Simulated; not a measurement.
Computed with an electronic-structure code, DFT PBE, scalar-relativistic, plane waves, PAW. Settings: cutoff 420 eV, Γ-centred meshes spaced at most about 0.3 Å⁻¹, and about 0.25 Å⁻¹ or finer for metals (2π included), Gaussian smearing. No spin polarisation.

All energies are static (0 K, no zero-point motion).

Compare these two cells of Si3Mo, each relaxed at this level.

A.

Space group P4/mmm (No. 123). a = 4.190 Å, b = 4.190 Å, c = 3.184 Å, α = 90.00°, β = 90.00°, γ = 90.00°
```csv
atom,site,symmetry,x,y,z
Si,1c,4/mmm,0.5000,0.5000,0.0000
Si,2e,mmm.,0.5000,0.0000,0.5000
Mo,1a,4/mmm,0.0000,0.0000,0.0000
```

B.

Space group Cmc2_1 (No. 36). a = 7.821 Å, b = 5.010 Å, c = 5.899 Å, α = 90.00°, β = 90.00°, γ = 90.00°
| atom | site | symmetry | x | y | z |
| --- | --- | --- | --- | --- | --- |
| Si | 4a | m.. | 0.5000 | 0.1009 | 0.8726 |
| Si | 8b | 1 | 0.2167 | 0.2098 | 0.6821 |
| Mo | 4a | m.. | 0.5000 | 0.3868 | 0.5144 |

Problem. Which is lower in energy, and by how much?

Solution. B is lower, by 300 meV/atom. A has Si and Mo ordered on bcc sites, space group P4/mmm (No. 123), 14.0 Å³/atom and no gap on its mesh; B has space group Cmc2_1 (No. 36), 14.4 Å³/atom and no gap. Counting Si atoms around Mo (those within 1.25 times the shortest such distance or 1.15 times the sum of covalent radii; a plus sign parts nearer from farther groups), A has Mo 8+4 and B has Mo 9. B holds Si–Si bonds in all directions (shortest 2.54 Å); in A the shortest Si–Si distance is 2.63 Å, near bonding range too. The lower one is the more open, so pressure narrows the difference. Origin: A, invented; B, invented, then shaken at random and relaxed again.

Cells relaxed within their symmetry can be saddle points.
